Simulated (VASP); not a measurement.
Runs of VASP 6.6.1 on CsH. All rows change the cell; the cell of one of them follows. Symmetry: Cmmm, No. 65, orthorhombic system. The conventional cell has a = 5.382 Å, b = 5.403 Å, c = 3.813 Å, α = 90.00°, β = 90.00°, γ = 90.00°. Around Cs (site symmetry mmm) lie 8 H at 3.30 to 3.31 Å. Around H (site symmetry mmm) lie 8 Cs at 3.30 to 3.31 Å. The cell was built by a generator and needn't be a form met in nature.

```tsv
level	cell	k mesh	smearing	exchange at q = 0	grid for exact exchange (PRECFOCK)	screening parameter	gap on the mesh (eV)	pressure (GPa)
PBE	shear_xy strain +0.4%	6 × 6 × 6	fermi-dirac 0.02 eV	-	-	-	2.64	(b)
HSE06	shear_xy strain +0.4%	4 × 4 × 4	gaussian 0.01 eV	truncated	Normal	0.2079 1/A	3.58	0.2
PBE	epitaxial_111 strain -3.2%	6 × 6 × 6	fermi-dirac 0.02 eV	-	-	-	(a)	(c)
HSE06	epitaxial_111 strain -3.2%	4 × 4 × 4	gaussian 0.01 eV	truncated	Normal	0.2079 1/A	3.35	0.7
```

Alike in all rows: task single point; potentials or basis VASP PAW PBE potentials, release 64 (Cs_sv, H); no spin polarisation; cutoff (eV) 520.

Estimate the missing entries.

(a) 2.44; (b) 0.5; (c) 1.0.

Caveats: spin-orbit coupling is left out, which moves the levels of the heavy elements; the PAW data sets were made with another functional, which shifts forces and pressure a little (some runs).

A k mesh can miss the band edges, and the runs leave out spin-orbit coupling on Cs.

Wall time of the runs with 2 atoms in the input: PBE single point (2 runs), 8.4 to 13 s each; HSE06 single point (2 runs), 91 s to 2.6 min each. They ran on one MPI rank of Intel Xeon Platinum 8488C (Sapphire Rapids). Launch command: `mpirun -np 1 vasp_std > vasp.out`. This isn't a like-for-like benchmark. The hosts were shared with other jobs, which can slow a run.
